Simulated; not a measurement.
Method: DFT PBE, scalar-relativistic, plane waves, PAW. Cutoff 420 eV, Γ-centred meshes of about 0.25 Å⁻¹ or finer for metals and 0.3 Å⁻¹ for insulators (2π included), Gaussian smearing. No spin polarisation.

These relaxed cells of CuRh5 all derive from the fcc lattice, more or less distorted, and differ in how Cu and Rh are arranged on its sites.

Cell 1.

```xyz
6
Lattice="2.3377 -4.0243 0.0000 2.3377 4.0243 0.0000 -1.5638 0.0000 4.3968" Properties=species:S:1:pos:R:3 pbc="T T T"
Cu    0.0000    0.0000    0.0000
Rh    2.3377    1.3464    0.0000
Rh    2.3377   -1.3464    0.0000
Rh    1.5558    0.0000    2.1984
Rh    1.5558    2.6969    2.1984
Rh    1.5558   -2.6969    2.1984
```

Cell 2.

```xyz
6
Lattice="2.7117 0.0000 0.0000 0.0000 2.7117 0.0000 0.0000 0.0000 11.2294" Properties=species:S:1:pos:R:3 pbc="T T T"
Cu    0.0000    0.0000    0.0000
Rh    1.3559    1.3559    9.4024
Rh    0.0000    0.0000    7.5364
Rh    1.3559    1.3559    1.8270
Rh    0.0000    0.0000    3.6930
Rh    1.3559    1.3559    5.6147
```

Cell 3.

```xyz
12
Lattice="2.7003 0.0000 0.0000 -1.3501 2.3385 0.0000 0.0000 0.0000 26.1791" Properties=species:S:1:pos:R:3 pbc="T T T"
Cu    0.0000    1.5590    1.0023
Cu    1.3501    0.7795   25.1768
Rh    0.0000    0.0000    3.1435
Rh    1.3501    0.7795    5.3421
Rh    0.0000    0.0000   23.0356
Rh    0.0000    1.5590   20.8370
Rh    0.0000    0.0000    9.7667
Rh    1.3501    0.7795   11.9821
Rh    0.0000    1.5590    7.5522
Rh    1.3501    0.7795   18.6268
Rh    0.0000    0.0000   16.4124
Rh    0.0000    1.5590   14.1970
```

**Question.** Rank the orderings by energy per atom.

**Answer.** Cell 3 (P-3m1) is lowest; cell 2 (P4/mmm) lies 21 meV/atom higher and cell 1 (C2/m) lies 37 meV/atom higher. Cell 3, 13.8 Å³/atom, no gap on its mesh: around Cu lie 3 Cu at 2.54 Å, 3 Rh at 2.65 Å and 6 Cu at 2.70 Å; Rh on its first site is surrounded by 3 Cu at 2.65 Å and 9 Rh at 2.70 Å; Rh on its second site is surrounded by 12 Rh at 2.70 Å; around Rh on its third site lie 12 Rh at 2.70–2.71 Å; 2 more sites not described. Cell 2, 13.8 Å³/atom, no gap on its mesh: Cu is surrounded by 8 Rh at 2.65 Å and 4 Cu at 2.71 Å; around Rh on a site of symmetry 4mm lie 4 Cu at 2.65 Å and 8 Rh at 2.68–2.71 Å; Rh on a second site of symmetry 4mm has 12 Rh at 2.68–2.71 Å; around Rh on a site of symmetry 4/mmm lie 12 Rh at 2.71 Å. Cell 1, 13.8 Å³/atom, no gap on its mesh: Cu has 12 Rh at 2.68–2.70 Å; around Rh on a site of symmetry 2 lie 3 Cu at 2.68–2.70 Å and 9 Rh at 2.69–2.70 Å; Rh on a site of symmetry 2/m has 10 Rh at 2.69–2.70 Å and 2 Cu at 2.69 Å; Rh on a second site of symmetry 2 is surrounded by 10 Rh at 2.65–2.71 Å and 2 Cu at 2.68 Å.

For metals, differences of a few meV/atom aren't resolved. Trial moments fell under 0.15 μB along the way in C2/m and P4/mmm; another start might hold them. Cells relaxed within their symmetry can be saddle points. Other orderings may lie lower. Some candidate types were left out of the draw beforehand, so a known form may be missing.

Wall-clock times, where recorded: PBE single point (2 runs, 6 atoms), 68 to 84 s each; PBE cell relaxation (3 runs, 6 to 12 atoms), 4.7 to 8.2 min each. They ran on one thread of Intel Xeon at 2.5 GHz (Skylake/Cascade Lake). Launch command: `dft run input.yaml --threads 1 --pin off --max-ram 2560MiB --backend cpu --events-out ev --progress --plain --runs-dir out`. Each time covers all that its run computed. The hosts were shared, and the program was a development build.
